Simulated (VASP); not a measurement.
From an unnamed-code input to VASP: MgTe (strained zincblende)

Unnamed-code input

```yaml
crystal:
  lattice:
    - [-0.0764338262, 3.22133995, 3.22133995]
    - [3.22133995, -0.0764338262, 3.22133995]
    - [3.22133995, 3.22133995, -0.0764338262]
  atoms:
    - { symbol: Mg, position: [-0.0021597541, -0.0021597541, -0.0021597541] }
    - { symbol: Te, position: [0.2521597541, 0.2521597541, 0.2521597541] }
kpoints:
  mp_grid: { grid: [8, 8, 8] }
  band_path:
    path:
      - [0.0, 0.0, 0.0]
      - [-0.5, -0.5, 0.0]
      - [-0.375, -0.375, 0.25]
      - [-0.375, 0.0, 0.375]
      - [0.0, 0.0, 0.5]
      - [-0.5, -0.25, 0.25]
    npoints: 1
hamiltonian:
  xc: pbe
scf:
  occupations: { method: fermi_dirac, width: 0.02 }
  n_extra_bands: 4
output:
  forces: true
  stress: true
  eigenvalues: true
```

Which VASP files do the same job?



INCAR

```
IBRION = -1
ISIF = 2
LWAVE = .FALSE.
ISMEAR = -1
LREAL = .FALSE.
EDIFF = 1E-7
NSW = 0
PREC = Accurate
GGA = PE
NBANDS = 11
LASPH = .TRUE.
SIGMA = 0.02
LCHARG = .FALSE.
ENCUT = 520
NELM = 120
```

KPOINTS

```
KPOINTS created by Atomic Simulation Environment
0
Gamma
8 8 8
0 0 0
```

KPOINTS_OPT

```
special points
6
Reciprocal
0.0000000000 0.0000000000 0.0000000000 1
-0.5000000000 -0.5000000000 0.0000000000 1
-0.3750000000 -0.3750000000 0.2500000000 1
-0.3750000000 0.0000000000 0.3750000000 1
0.0000000000 0.0000000000 0.5000000000 1
-0.5000000000 -0.2500000000 0.2500000000 1
```

POSCAR

```
Mg Te
 1.0000000000000000
    -0.0764338262000000    3.2213399500000000    3.2213399500000000
     3.2213399500000000   -0.0764338262000000    3.2213399500000000
     3.2213399500000000    3.2213399500000000   -0.0764338262000000
 Mg  Te
   1   1
Cartesian
 -0.0137495260981172 -0.0137495260981172 -0.0137495260981172
  1.6053110445481171  1.6053110445481171  1.6053110445481171
```

VASP ran with the recommended PBE PAW datasets (8 valence electrons in the cell). Other inputs would serve too.

|  | unnamed code | VASP |
| --- | --- | --- |
| gap between bands v and c | 2.17 eV | 2.16 eV |
| least direct gap | 2.17 eV | 2.16 eV |
| pressure | -0.2 GPa | -0.2 GPa |

Each program uses its own PAW datasets. VASP's cell holds 8 valence electrons and the unnamed code's 26. The unnamed code's stress includes a Pulay correction; VASP's doesn't.

Time and hardware: the PBE single point behind this (2 atoms in its input) took 38 s (wall time) on one MPI rank of Intel Xeon Platinum 8488C. Command: `mpirun -np 1 vasp_std`. The host was shared, so the time is rough.
